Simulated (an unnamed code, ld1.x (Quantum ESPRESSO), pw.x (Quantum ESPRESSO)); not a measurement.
**Ta (Z = 73): does the TM potential hold in the solid?**

- Element: Ta
- Generator: ld1.x (Quantum ESPRESSO) 7.5
- Type: norm-conserving Troullier–Martins (Kleinman–Bylander form)
- Functional: LDA (PW92)
- Relativity: scalar-relativistic
- Frozen core: [Xe] 4f14
- Valence charge: 5
- Reference configuration: 5d4 6s1 6p0
- Partial waves: 6p (bound, empty): rc 3.70 bohr; 5d (bound): rc 2.75 bohr; 6s (bound): rc 2.30 bohr
- Local potential: the s channel
- Core correction: a·sin(br)/r model core inside 1.10 bohr

Atomic tests: cutoffs needed: 21 Ry and 30 Ry (the cutoffs (Ry, on a coarse ladder) from which the occupation-weighted sum of valence levels, in a spherical-Bessel basis at the reference potential, stays within 10 and 1 mRy of its value at 400 Ry); ghost test: no extra level below or beside the all-electron valence levels (p, d, s, f tested) (spherical-Bessel basis up to 400 Ry, 20 bohr box); largest excitation error: -191 meV (all-electron minus pseudo) for 5d2 6s2 6p1, out of 7 test configurations.

Crystal test: sc Ta in pw.x 7.5, no spin, 12³ k-points, Fermi–Dirac smearing 0.01 Ry, cutoffs 50/200 Ry. The reference is all-electron LAPW (unnamed code) with the same functional, mesh and smearing; V0 and B0 come from Birch–Murnaghan fits to the pressures at five volumes. Errors are pseudo minus all-electron; Δ is the rms difference of the E(V) curves that follow from these fits, minima aligned, over ±6 % about the mean V0. Mesh and smearing are coarse, so the numbers serve the comparison and aren't converged zero-temperature values; the lattice is a test structure that the element need not adopt.

All-electron: a0 = 2.683 Å (V0 = 19.31 Å³/atom), B0 = 163.9 GPa.

**Question.** How far does the potential miss the all-electron equation of state?

**Answer.** mean pressure error (GPa): +0.32; a0 (Å): 2.685; a0 error (%): +0.07; B0 error (%): -0.9; Δ (meV/atom): 1.4. The largest radius (3.70 bohr) exceeds half the bond length (2.53 bohr), so the spheres overlap, which is one possible source of error among others.

| V (Å³/atom) | P all-electron (GPa) | P pseudo (GPa) |
| --- | --- | --- |
| 18.135 | 11.68 | 11.94 |
| 18.612 | 6.52 | 6.84 |
| 19.089 | 1.96 | 2.30 |
| 19.566 | -2.08 | -1.74 |
| 20.043 | -5.66 | -5.32 |

**Question.** At the middle volume, how do free energy and pressure move when the wave cutoff is lowered (ecutrho kept at four times it)?

**Answer.**

| cutoff (Ry) | shift of F (meV/atom) | shift of P (GPa) |
| --- | --- | --- |
| 22 | +97.3 | -4.96 |
| 30 | +6.6 | -0.17 |
| 40 | +4.7 | -0.01 |

The run at the middle volume (84 k-points, 7 iterations) took about 3.9 s on one core of a shared host (Neoverse-V2, 32 threads, 247 GiB, load 13).
